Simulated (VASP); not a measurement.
# CdTe: ion-clamped dielectric tensor

CdTe, F-43m (no. 216), 2 atoms in the cell. LDA, ion-clamped dielectric tensor and Born charges; PAW potentials Te, Cd (LDA set).

Geometry: relaxed with this functional.

## Input

INCAR:
```
SYSTEM = CdTe
  PREC = Accurate
  ENCUT = 440
  EDIFF = 1E-8
  ISMEAR = 0
  SIGMA = 0.02
  LREAL = .FALSE.
  LASPH = .TRUE.
  ALGO = Normal
  NELM = 120
  LWAVE = .FALSE.
  LCHARG = .FALSE.
  GGA = CA
  LEPSILON = .TRUE.
  KPAR = 2
```

KPOINTS:
```
Automatic mesh
0
Gamma
  16 16 16
  0 0 0
```

POSCAR:
```
CdTe
1.0
    0.0000000000      3.2105326748      3.2105326748
    3.2105326748      0.0000000000      3.2105326748
    3.2105326748      3.2105326748      0.0000000000
Te Cd
1 1
Direct
    0.7500000000      0.7500000000      0.7500000000
    0.0000000000      0.0000000000      0.0000000000
```

Commands:
```
cat potpaw_LDA.64/Te/POTCAR potpaw_LDA.64/Cd/POTCAR > POTCAR
mpirun -np 2 vasp_std > vasp.out
```

## Result

- Ion-clamped dielectric constant, mean: 9.38
- Refractive index at zero frequency, mean: 3.06

Ion-clamped dielectric tensor:

|  | x | y | z |
|---|---|---|---|
| x | 9.38 | 0.00 | -0.00 |
| y | 0.00 | 9.38 | 0.00 |
| z | 0.00 | 0.00 | 9.38 |

Born effective charges (e):

| atom | xx | yy | zz | largest off-diagonal |
|---|---|---|---|---|
| Te1 | -2.13 | -2.13 | -2.13 | 0.00 |
| Cd2 | 2.13 | 2.13 | 2.13 | 0.00 |

Limits: this functional's small gap, on a mesh that holds the zone centre, inflates the dielectric response, so the values lie over the material's own; there is no spin-orbit coupling, which changes the gap and with it the response; the cell was relaxed beforehand at a higher cutoff and on a dense mesh; whether these settings would do for relaxing it wasn't tried.

VASP 6.6.1 took 313 s on 2 cores (Intel Xeon 6975P-C (Granite Rapids)), a shared host.
